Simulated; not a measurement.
Method: DFT PBE, scalar-relativistic, plane waves, PAW. Settings: cutoff 420 eV, Γ-centred meshes spaced at most about 0.3 Å⁻¹, and about 0.25 Å⁻¹ or finer for metals (2π included), Gaussian smearing. No spin polarisation.

These are static total energies at zero pressure.

Question: Which of these relaxed structures of In₂GeS₂ is the lowest in energy?
A.

```xyz
5
Lattice="3.8286 0.0000 0.0000 -1.9143 3.3157 0.0000 0.0000 0.0000 10.0425" Properties=species:S:1:pos:R:3 pbc="T T T"
In    1.9143    1.1052    8.2147
In    1.9143    1.1052    1.8525
Ge    0.0000    0.0000    4.2793
S     0.0000    0.0000    0.2273
S     0.0000    2.2105    5.5112
```

B.

```xyz
5
Lattice="3.8068 0.0000 0.0000 -1.9034 3.2968 0.0000 0.0000 0.0000 10.5184" Properties=species:S:1:pos:R:3 pbc="T T T"
In    0.0000    2.1978    3.1289
In    1.9034    1.0989    7.3895
Ge    0.0000    0.0000    5.2592
S     0.0000    2.1978    8.6723
S     1.9034    1.0989    1.8461
```

C.

```xyz
5
Lattice="4.4263 0.0000 0.0000 -2.2131 3.8333 0.0000 0.0000 0.0000 6.8033" Properties=species:S:1:pos:R:3 pbc="T T T"
In    0.0000    2.5555    1.7965
In    0.0000    2.5555    5.0068
Ge    0.0000    0.0000    3.4016
S     2.2131    1.2778    0.0000
S     0.0000    0.0000    0.0000
```

D.

```xyz
5
Lattice="-2.6506 2.6506 4.2814 2.6506 -2.6506 4.2814 2.6506 2.6506 -4.2814" Properties=species:S:1:pos:R:3 pbc="T T T"
In    0.0000    0.0000    5.6862
In    0.0000    0.0000    2.8766
Ge    0.0000    0.0000    0.0000
S     0.0000    2.6506    2.1407
S     2.6506    0.0000    2.1407
```

Answer: A. The next of these, B, lies 73 meV/atom higher. Forms: A P3m1; B P-3m1; D I4/mmm; C P-6m2. Counting Ge or S atoms around In (for each partner element, those within 1.25 times its shortest distance or 1.15 times the sum of covalent radii, where it is the nearest in units of that sum or under 1.3; a plus sign parts groups by distance over the sum of covalent radii; the shortest distance is added where it exceeds 1.18 times the sum of covalent radii; a slash parts the counts of unlike sites): A has In 3+3 from 3.0 Å/6; B has In 3+3; D has In 5; C has In 9. Origin: A, invented, then shaken at random and relaxed again; B, C and D, invented.

Weakly bound directions are ill-defined at this level, which has no dispersion term (P3m1, P-3m1), and this can change margins and order among such cells. Cells relaxed within their symmetry can be saddle points. Some structure types and database cells were kept out of the candidates from the start, so a known form may be missing.
